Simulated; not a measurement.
## Two states of FeO

```
Fe O
1.0
     4.30545    2.15272    2.15272
     2.15272    4.30545    2.15272
     2.15272    2.15272    4.30545
Fe O
2 2
Direct
  0.00000 0.00000 0.00000
  0.50000 0.50000 0.50000
  0.25000 0.25000 0.25000
  0.75000 0.75000 0.75000
```

Method: PBE, with U_eff = 6.85 eV on Fe d (all-electron-ortho-atomic projectors); PAW, plane waves to 420 eV, 7×7×7 Γ-centred mesh, fermi-dirac occupations (width 0.0265 eV), atoms fixed.

State A: Fe1 up, Fe2 down (collinear spin). State B: Fe1 up, Fe2 up (collinear spin).

**Question.** Compare the two self-consistent states.

**Answer.** State A is lower by 16.1 meV an atom at zero smearing.

| state | free energy (meV/atom) | largest moment in a small sphere (μB) | net moment (μB/cell) | gap on mesh (eV) | pressure (GPa) | largest force (eV/Å) |
| --- | --- | --- | --- | --- | --- | --- |
| A | 0.0 | 3.48 | 0.00 | 2.64 | 16.1 | 0.44 |
| B | 16.1 | 3.52 | 8.00 | 1.30 | 17.4 | 0.31 |

Origin: a known structure type with other elements, at an estimated volume, so it need not be a known compound. Caveats: atoms or cell far from equilibrium; gaps of Fe, Co and Ni magnets come out low on these datasets; the state breaks the symmetry of the cell; an odd or shifted mesh can miss the band edges, so this level's true gap may be smaller.

Run times: of two timed runs behind this (inputs of 4 atoms), the shorter needed 96 s of wall time and the longer 2 min, on one thread of Arm Neoverse V1. Launch command: `dft run input.yaml --threads 1 --pin off --max-ram 2560MiB --backend cpu --events-out ev --progress --plain --runs-dir out`. The hosts were shared, and the program was a development build.
